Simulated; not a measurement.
Method: DFT PBE, scalar-relativistic, plane waves, PAW. All cells share a 420 eV cutoff and Γ-centred k meshes spaced at most about 0.3 Å⁻¹ (about 0.25 or finer for metals, 2π included). No spin polarisation.

Temperature and zero-point effects are left out.

Compare these two cells of AlIn2Sb3, each relaxed at this level.

A.

```xyz
6
Lattice="4.5917 0.0000 0.0000 -2.2958 3.9765 0.0000 0.0000 0.0000 11.2654" Properties=species:S:1:pos:R:3 pbc="T T T"
Al    0.0000    2.6510    7.5145
In    0.0000    0.0000   11.1991
In    2.2958    1.3255    3.8066
Sb    0.0000    0.0000    8.3234
Sb    0.0000    2.6510    4.8212
Sb    2.2958    1.3255    0.9479
```

B.

```xyz
6
Lattice="5.9023 0.0000 0.0000 0.0000 9.2034 0.0000 0.0000 0.0000 3.0831" Properties=species:S:1:pos:R:3 pbc="T T T"
Al    0.0000    4.6017    1.3334
In    0.0000    7.2246    2.8432
In    0.0000    1.9788    2.8432
Sb    2.9512    7.6889    0.3177
Sb    2.9512    4.6017    0.8233
Sb    2.9512    1.5145    0.3177
```

Question: Which is lower in energy, and by how much?

Answer: A is lower, by 220 meV/atom. A has Al and In ordered on zinc blende sites, space group P3m1 (No. 156), 34.3 Å³/atom and no gap on its mesh; B has space group Pmm2 (No. 25), 27.9 Å³/atom and no gap. Counting Sb atoms around Al and In (those within 1.25 times the shortest such distance or 1.15 times the sum of covalent radii, 1.27 where that leaves under three), A has Al 4, In 4 and B has Al 2, In 2. B holds Sb–Sb nets (shortest 3.03 Å); in A the shortest Sb–Sb distance is 4.39 Å. The lower one is the more open, so pressure narrows the difference. In A, around Al lie 4 Sb at 2.69–2.77 Å; In on its first site has 4 Sb at 2.84–2.88 Å; Sb on its first site is surrounded by 3 Al at 2.77 Å and 1 In at 2.88 Å; 3 more sites not described. In B, Al has 2 Sb at 2.99 Å, 4 In at 3.03–3.06 Å and 2 Al at 3.08 Å; around In lie 2 Al at 3.03–3.06 Å, 2 Sb at 3.04 Å and 2 In at 3.08 Å; Sb on a site of symmetry m is surrounded by 4 Sb at 3.03–3.13 Å and 2 In at 3.04 Å; 1 more site not described. Both come from invented guesses. The lowest form computed isn't among them: it has Al and In ordered on zinc blende sites, space group I-4m2 (No. 119), 34.2 Å³/atom and lies 6 meV/atom below the best shown.

These runs have no spin–orbit coupling, which can matter for Sb. The zero gap of P3m1 may come from the functional, which often closes small gaps. Cells relaxed within their symmetry can be saddle points. Some types were kept out of the candidates beforehand, so the set may lack a known form.
